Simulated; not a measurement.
# Is this Hf₂O structure a true minimum?

The structure comes from a proposed guess, relaxed at this level; another structure or a mixture of phases may lie lower.

These are results of DFT PBE, scalar-relativistic, plane waves, PAW, not measurements. Cutoff 420 eV; k points 6×6×6 on the computed 9-atom cell (Γ-centred); Gaussian smearing, width 0.10 eV; no spin polarisation.

The cell below (9 atoms, space group P-31m (No. 162)) is relaxed within its symmetry.

```
CELL_PARAMETERS angstrom
5.59925 0.00000 0.00000
-2.79963 4.84910 0.00000
0.00000 0.00000 5.15561
ATOMIC_POSITIONS crystal
Hf 0.66623 0.00000 0.75631
Hf 0.66623 0.66623 0.24369
Hf 0.00000 0.66623 0.75631
Hf 0.33377 0.00000 0.24369
Hf 0.33377 0.33377 0.75631
Hf 0.00000 0.33377 0.24369
O 0.00000 0.00000 0.00000
O 0.33333 0.66667 0.50000
O 0.66667 0.33333 0.50000
```

For the test it was strained at random (σ = 1.5 % a component), the atoms were moved at random (σ = 0.10 Å), and all was relaxed again on a coarse 4×6×6 mesh (in the run’s order of axes) with 0.20 eV smearing, with no symmetry imposed.

These runs have no spin–orbit coupling, which can matter for Hf.

Problem. What happens?

Solution. It returns, within 1 meV/atom of the unmoved cell on that mesh and with the same symmetry when read at 0.1 Å. So it is stable against the distortions that fit this cell and that this random move excites. Modes that don't fit the cell aren't tested.

Wall-clock times with 9 atoms in the input, where recorded: PBE single point, 11 s; PBE cell relaxation (2 runs), 70 s to 8.3 min each. They ran on one thread of Intel Xeon 6975P-C (Granite Rapids). Launch command: `dft run input.yaml --threads 1 --pin off --max-ram 2560MiB --backend cpu --events-out ev --progress --plain --runs-dir out`. This isn't a like-for-like benchmark. The hosts were shared, so the times are rough. The program was a development build.
